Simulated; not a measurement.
**Is this structure of CuF3 stable?**

Atoms and cell were relaxed at zero pressure (2.6 % in volume from the start). The relaxed cell:

```
Cu F
1.0
     3.72260    0.00000    0.00000
     0.00000    3.72260    0.00000
     0.00000    0.00000    3.72260
Cu F
1 3
Direct
  0.00000 0.00000 0.00000
  0.50000 0.00000 0.00000
  0.00000 0.50000 0.00000
  0.00000 0.00000 0.50000
```

Space group Pm-3m (No. 221); conventional cell a = 3.723 Å, b = 3.723 Å, c = 3.723 Å, α = 90.00°, β = 90.00°, γ = 90.00°.

All energies were calculated with an electronic-structure code (r2SCAN; 500 eV; 6×6×6 Γ-centred mesh; fermi-dirac occupations of width 0.100 eV). Spin: collinear; no U, no spin-orbit coupling.

Question: What is its formation energy?

Answer: -1.530 eV an atom at 0 K against the elements' lowest computed crystals and the free molecules of gases, with no empirical correction.

Question: Does it lie on the convex hull?

Answer: Among the phases that we computed and relaxed alike, the lowest mixture with other formulas is 25 % F₂ + 75 % CuF2 (shares of atoms). The cell lies 157 meV an atom below it, so this formula doesn't split. No lower structure of the same formula is in the table beyond the error of 20 meV, so it is stable at this level.

The start was: a known structure type with other elements put in, at an estimated volume. An invented cell need not be a known compound.

Caveats: differences under 20 meV an atom lie within the error of meshes and cutoff; the relaxation keeps the start's symmetry, so a distorted cell may lie lower.

The run behind this (4 atoms in its input) needed 60 s on 2 threads (processor not recorded). The command was `dft run input.yaml --threads 2 --pin off --max-ram 4096MiB --backend cpu --events-out ev --progress --plain --runs-dir out`. The program was a development build.
